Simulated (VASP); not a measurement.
Runs of VASP 6.6.1 on CdSe. The cell holds a slab with vacuum, 2 atoms: a = 4.480 Å, b = 4.480 Å, c = 28.000 Å, α = 90.00°, β = 90.00°, γ = 120.00°. The cell was built by a generator and needn't be a form met in nature.

```csv
task,cell,k mesh,smearing,gap on the mesh (eV),largest force (eV/Å)
single point,"strain along x -0.020, atoms relaxed",9 × 9 × 1,gaussian 0.02 eV,(b),0.02
single point,"P3m1, 243.37 Å³/atom",9 × 9 × 1,gaussian 0.02 eV,1.27,0.26
relaxation of the atoms,"atoms relaxed from: strain along x -0.020, atoms relaxed",9 × 9 × 1,gaussian 0.02 eV,1.31,0.01
single point,"P3m1, 234.99 Å³/atom",9 × 9 × 1,gaussian 0.02 eV,1.27,0.02
single point,"P3m1, 243.37 Å³/atom",6 × 6 × 1,gaussian 0.1 eV,(a),0.25
```

Alike in all rows: level PBE+D3(BJ); potentials or basis VASP PAW PBE potentials, release 64 (Cd, Se); no spin polarisation; cutoff (eV) 520.

Task: Estimate the missing entries.

Result: (a) 1.26; (b) 1.30.

A k mesh can miss the band edges, and the runs leave out spin-orbit coupling on Cd, Se.

Wall times with 2 atoms in the input: PBE+D3(BJ) single point (4 runs), 64 s to 3.3 min each; PBE+D3(BJ) relaxation, 7.7 min. They ran on one MPI rank of Intel Xeon 6975P-C (Granite Rapids). The times give a sense of scale, and aren't a controlled comparison. The hosts were shared with other jobs.
